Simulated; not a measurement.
**(110) slab of rocksalt YN, 12.0 Å thick as cut, bare faces**

PAW, plane waves, no spin–orbit coupling unless named; atoms relaxed with PBEsol, the curve by HSE06. The curve holds the local part of the PAW potentials, so its shape inside matter depends on the files.

```
N Y
1.0
     2.42822   -2.42822    0.00000
     0.00000    0.00000    4.85645
   -17.69117  -17.69117    0.00000
N Y
8 8
Direct
  0.49856 0.98724 0.73227
  0.49900 0.00236 0.46267
  0.49874 0.00129 0.59942
  0.49934 0.00223 0.32259
  0.99877 0.50229 0.53712
  0.99935 0.48703 0.26755
  0.99856 0.50218 0.67723
  0.99902 0.50124 0.40038
  0.99889 0.00358 0.53546
  0.99940 0.01127 0.26397
  0.99861 0.00433 0.67466
  0.99906 0.00439 0.39858
  0.49860 0.51122 0.73586
  0.49898 0.50355 0.46441
  0.49885 0.50435 0.60128
  0.49938 0.50430 0.32518
```

Planar mean of the electrostatic potential energy along the normal, from the vacuum level:

z (Å), v (eV) and a bar:
```
     0.00       0.00 ##############################
     0.28       0.00 ##############################
     0.69       0.00 ##############################
     0.97       0.00 ##############################
     1.39       0.00 ##############################
     1.67       0.00 ##############################
     2.08       0.00 ##############################
     2.36       0.00 ##############################
     2.64       0.00 ##############################
     3.06       0.00 ##############################
     3.34      -0.01 ##############################
     3.75      -0.02 ##############################
     4.03      -0.05 ##############################
     4.31      -0.10 ##############################
     4.73      -0.25 #############################
     5.00      -0.48 #############################
     5.42      -1.27 ###########################
     5.70      -2.69 ########################
     6.12      -7.86 #############
     6.39     -12.09 ####
     6.67     -13.97 
     7.09     -10.66 #######
     7.37      -8.33 ############
     7.78     -12.12 ####
     8.06     -14.08 
     8.34     -12.64 ###
     8.76      -6.99 ###############
     9.03      -5.13 ###################
     9.45      -8.49 ############
     9.73     -12.44 ###
    10.15     -13.66 #
    10.42     -10.44 ########
    10.70      -7.12 ###############
    11.12      -9.72 #########
    11.40     -13.25 ##
    11.81     -12.97 ##
    12.09      -9.26 ##########
    12.51      -5.59 ##################
    12.79      -7.41 ##############
    13.07     -11.34 ######
    13.48     -14.06 
    13.76     -11.63 #####
    14.18      -6.90 ###############
    14.46      -8.56 ############
    14.73     -12.39 ####
    15.15     -13.71 #
    15.43     -10.51 ########
    15.85      -5.47 ##################
    16.12      -5.72 ##################
    16.54     -10.95 #######
    16.82     -13.83 #
    17.10     -13.46 #
    17.51      -8.87 ###########
    17.79      -9.15 ###########
    18.21     -13.61 #
    18.49     -13.45 #
    18.76     -10.06 #########
    19.18      -3.99 ######################
    19.46      -1.80 ##########################
    19.88      -0.66 #############################
    20.15      -0.36 #############################
    20.57      -0.15 ##############################
    20.85      -0.08 ##############################
    21.13      -0.05 ##############################
    21.54      -0.02 ##############################
    21.82      -0.01 ##############################
    22.24      -0.01 ##############################
    22.52      -0.01 ##############################
    22.80       0.00 ##############################
    23.21       0.00 ##############################
    23.49       0.00 ##############################
    23.91       0.00 ##############################
    24.19       0.00 ##############################
    24.60       0.00 ##############################
    24.88       0.00 ##############################
```

(1) How far below the vacuum level do the top filled and the lowest empty level lie, by each functional?

Answers

(1) PBEsol: 2.84 and 2.36 eV (gap 0.48 eV, a 6×4×1 mesh); HSE06: 3.25 and 1.79 eV (gap 1.46 eV, a 4×3×1 mesh); r²SCAN: 2.87 and 1.94 eV (gap 0.92 eV, a 4×3×1 mesh). Either level can be a surface state and not a band edge of the crystal.

Wall-clock times: PBEsol single point (2 atoms), 1.5 s; r2SCAN single point (2 runs, 2 to 16 atoms), 1 to 14 s each; PBEsol relaxation (16 atoms), 39 s; HSE06 single point (2 runs, 2 to 16 atoms), 1.9 to 4.1 min each. They ran on 7 threads of Arm Neoverse V2. This isn't a like-for-like benchmark. The hosts were shared with other jobs. The program was a development build.
